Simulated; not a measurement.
Gradients around a point defect in SrCl2 with an Sr vacancy

Defect: an Sr vacancy, cell charge -2, 23 atoms; a supercell of SrCl2 (fluorite type, Fm-3m) built from a COD entry, with the ions relaxed around the defect (PBE).

Space group Fm-3m (No. 225); a = 13.9420 Å.

| site | Wyckoff | site symmetry | x | y | z |
| --- | --- | --- | --- | --- | --- |
| Sr1 | 24d | m.mm | 0.2500 | 0.2500 | 0.0000 |
| Sr7 | 4b | m-3m | 0.5000 | 0.5000 | 0.5000 |
| Cl8 | 32f | .3m | 0.1322 | 0.1322 | 0.1322 |
| Cl11 | 32f | .3m | 0.6223 | 0.3777 | 0.3777 |

One atom of each set is listed; the run and its k-mesh use a cell of 23 atoms with edges of 9.86, 9.86, 9.86 Å.

The vacancy sits at fractional position (0.0000, 0.0000, 0.0000).

All values are calculated (DFT, r2SCAN, plane waves and PAW, scalar-relativistic, 500 eV cutoff, Γ-centred 3×3×3 k-points, Fermi–Dirac smearing 0.01 eV, cell charge -2), not measured.

C_Q = eQV_zz/h, which is 24.18 MHz for Q = 1 b and V_zz = 10²¹ V/m²; η = (V_xx − V_yy)/V_zz.

Moments used: Q(35Cl) = -81.12 mb; Q(87Sr) = 305.0 mb.

Task: List the sites by distance from the defect with their parameters.

Result: The run is not spin-polarised.

```csv
site,atoms alike,distance (Å),to the next image (Å),V_zz (10²¹ V/m²),η,C_Q (MHz)
Cl8,8,3.19,7.48,-3.35,0.00,6.58
Sr1,6,4.93,4.93,2.62,0.07,19.3
Cl11,8,5.79,5.79,-0.59,0.00,1.15
Sr7,1,6.97,6.97,0.00,–,0
```

In the pure host every site is cubic and has no gradient, so all of these come from the defect and its images.

The defect repeats with the cell of 23 atoms, so it feels its images. Sr1, Cl11 and Sr7 lie about as near to a second image as to the first, so V_zz and η there (zeros too) aren't those beside a lone defect. A uniform background compensates the cell's charge. Without spin–orbit coupling (the program notes it for Sr) the gradients can shift by some per cent, and by up to a factor of two, as the program warns.

Cost: the run behind this (23 atoms in its input) took 1.8 min (wall time) on one thread of Intel Xeon at 2.5 GHz (Skylake/Cascade Lake), with a peak memory of 2.5 GiB. The command was `dft run input.yaml --threads 1 --pin off --max-ram 3072MiB --backend cpu --events-out ev --progress --plain --runs-dir out`. The machine was shared, and the program was a development build.
